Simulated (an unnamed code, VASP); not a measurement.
# One calculation of BeH2, two programs

```
Be H
1.0
     2.71428    0.00000    0.00000
    -1.35714    2.35064    0.00000
     0.00000    0.00000    5.45788
Be H
2 4
Direct
  0.00000 0.00000 0.69543
  0.00000 0.00000 0.30457
  0.50000 0.00000 0.00000
  0.00000 0.50000 0.00000
  0.50000 0.50000 0.00000
  0.00000 0.00000 0.00000
```

Alike in both runs: functional PBE; k mesh 4 × 4 × 3; occupations gaussian, width 0.15 eV; no spin polarisation.

The unnamed code relaxed the structure, and its values are those at the end. VASP's run is a single point on that final structure, the one shown.

|  | VASP | unnamed code |
| --- | --- | --- |
| version | VASP 6.6.1 | unnamed code |
| potentials or method | VASP PAW PBE potentials, release 64 (Be, H) | scalar-relativistic, plane waves, PAW |
| plane-wave cutoff (eV) | 520 | 420 |
| valence electrons in the cell | 8 | 8 |

|  | VASP | unnamed code | unnamed code less VASP |
| --- | --- | --- | --- |
| gap on the k mesh at the Fermi level (eV) | none | none | - |
| pressure (GPa) | -0.6 | -0.4 | +0.20 |
| rms of the force components (eV/Å) | 0.017 | 0.016 | -0.0005 |

A gap of «none» marks a metal or a gap that the smearing closes.

Caveats: the k mesh is coarse (spacing up to 0.67 Å⁻¹), so the values aren't converged.

Run times:

- unnamed code: 3 s of wall time on 1 thread of an Intel Xeon 6975P-C (Granite Rapids), started by `dft run input.yaml --threads 1 --pin off --max-ram 2560MiB --backend cpu --events-out ev --progress --plain --runs-dir out`.

Each time is that of a single run on a host shared with other jobs, which can slow it. The unnamed code's time covers its whole relaxation, of 9 steps. The unnamed code was a development build. These times show the scale of the cost.
